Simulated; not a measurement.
## Two states of MnSb

```xyz
4
Lattice="5.5181 2.7590 2.7590 2.7590 5.5181 2.7590 2.7590 2.7590 5.5181" Properties=species:S:1:pos:R:3 pbc="T T T"
Mn    0.0000    0.0000    0.0000
Mn    5.5181    5.5181    5.5181
Sb    2.7590    2.7590    2.7590
Sb    8.2771    8.2771    8.2771
```

Level: PBE, with U_eff = 3.41 eV on Mn d (all-electron-ortho-atomic projectors); 420 eV; 6×6×6 Γ-centred mesh; gaussian occupations (width 0.012 eV); the program, fixed geometry.

State A: Mn1 up, Mn2 up (collinear spin). State B: Mn1 up, Mn2 down (collinear spin).

**Question.** Compare the two self-consistent states.

**Answer.** State A is lower by 167.5 meV an atom at zero smearing.

```json
{"state": "A", "free energy (meV/atom)": "0.0", "largest moment in a small sphere (μB)": "4.16", "net moment (μB/cell)": "8.08", "gap on mesh (eV)": "metal", "pressure (GPa)": "9.4", "largest force (eV/Å)": "0.00"}
{"state": "B", "free energy (meV/atom)": "167.5", "largest moment in a small sphere (μB)": "4.10", "net moment (μB/cell)": "0.00", "gap on mesh (eV)": "metal", "pressure (GPa)": "10.3", "largest force (eV/Å)": "0.00"}
```

Origin: a known structure type with other elements, at an estimated volume, so it need not be a known compound. Caveats: the k mesh is coarse if the cell is a metal; atoms or cell far from equilibrium.

Run times: of two timed runs behind this (inputs of 4 atoms), the shorter needed 53 s of wall time and the longer 58 s, on one thread (processor not recorded). The program was a development build.
